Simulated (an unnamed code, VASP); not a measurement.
HgAsOs with different potentials

System: HgAsOs (fluorite prototype, strained and with displaced atoms), 3 atoms in the cell.

```xyz
3
Lattice="-3.2115 0.0976 3.4980 -0.0745 3.4857 3.5212 -3.2311 3.4822 0.0780" Properties=species:S:1:pos:R:3 pbc="T T T"
Os   -5.8682    5.3164    6.1463
Hg   -7.0796    7.1145    7.7154
As  -10.3428   10.6570   11.2230
```

All runs use PBE with spin–orbit coupling; k-mesh 2×2×2 shifted by (0.5, 0.5, 0.5) steps; Fermi–Dirac smearing of 0.15 eV. VASP pressures are printed at a fixed basis; the unnamed code's pressures include its basis correction.

The all-electron forces (unnamed-code all-electron LAPW; pressure -11.85 GPa):

```
atom  Fx (eV/Å)  Fy (eV/Å)  Fz (eV/Å)
 Os1      0.612     -0.051      0.418
 Hg2     -0.365      0.404      0.236
 As3     -0.248     -0.353     -0.654
```

Task: How far do the runs with frozen-core potentials lie from these?

Result: 
| run | pressure (GPa) | Fz on As3 (eV/Å) | rms force difference (meV/Å) |
| --- | --- | --- | --- |
| unnamed-code norm-conserving, 1143 eV | -11.80 | -0.644 | 14.2 |
| VASP, Os_pv/Hg/As, 680 eV | -11.12 | -0.647 | 46.9 |
| unnamed code hand-made PAW, 690 eV | -11.84 | -0.654 | 1.1 |
| VASP, Os_pv/Hg/As, 303 eV | -11.81 | -0.650 | 41.6 |

The k-mesh is coarse, so these values belong to this mesh and can lie far from the converged ones. The elements were drawn onto a prototype; most such cells aren't known phases.

Launch command: `vasp_ncl`.
